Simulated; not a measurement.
**O started midway between two neighbours in monoclinic HfO2, 97 atoms, charge 0 (first site at 0.413, 0.345, 0.613 in fractions of the cell)**

All numbers come from an electronic-structure code (PAW, plane waves, no spin–orbit coupling) at the single k point (¼, ¼, ¼) without its symmetry partners. The atoms were relaxed with PBEsol in a fixed cell; other functionals are single points on those atoms unless said otherwise. The valence top and gap of the host come from its small cell on a dense mesh, with the band extrema sought between the mesh points, lined up by the mean potential, PBEsol gap 3.97 eV, HSE06 gap 5.67 eV, r²SCAN gap 4.58 eV.

Cell: a = 10.192 Å, b = 10.353 Å, c = 10.541 Å, α = 90.00°, β = 99.61°, γ = 90.00°.

Nearest atoms after relaxation, from the placed atom (for vacancies from the middle of the vacant sites): O at 1.48 Å, Hf at 2.15 Å, Hf at 2.21 Å, Hf at 2.25 Å, O at 2.39 Å, O at 2.58 Å, O at 2.62 Å, O at 2.62 Å.

Chemical potentials μ are those of reference phases of the elements at zero temperature by the same functional (the usual solids, diamond for C, grey Sn, and the molecules H2, N2, O2, F2, Cl2, Br2 and S8).

```tsv
functional	E(defect) − E(host) − Σ nμ + q·E_VBM (eV)	monopole (eV)	alignment (eV)	formation energy at E_F = VBM (eV)	moment (μB)	wall time, shared host
PBEsol	1.52	0.00	0.00	1.52	0 (no spin)	30 s on NVIDIA GB300 (relaxation)
```

Q: Estimate the formation energy and moment that HSE06 gives on these atoms.

A: 1.96 eV at E_F = VBM, moment 0 (no spin). r²SCAN gives 1.76 eV.

HSE06 one-electron levels near the gap (the ten most localised at most), from the host's valence top:

| level (eV) | spin | filling | atoms sharing it | element of the atom with most weight |
| --- | --- | --- | --- | --- |
| -0.16 | both | 2.00 | 19.9 | O |
| -0.10 | both | 2.00 | 22.8 | O |
| 0.01 | both | 2.00 | 11.2 | O |
| 5.92 | both | 0.00 | 60.2 | spread |
| 5.95 | both | 0.00 | 51.6 | spread |

r²SCAN one-electron levels near the gap (the ten most localised at most), from the host's valence top:

```csv
level (eV),spin,filling,atoms sharing it,element of the atom with most weight
-0.29,both,2.00,21.7,O
-0.15,both,2.00,21.0,O
-0.10,both,2.00,22.5,O
0.07,both,2.00,9.2,O
4.65,both,0.00,6.2,O
4.81,both,0.00,64.8,spread
4.88,both,0.00,64.7,spread
```

All elements are taken at their own reference at once; growth conditions shift these energies, within the limits that competing phases set.

One k point and a cell of this size can leave errors of several tenths of an eV in such numbers.
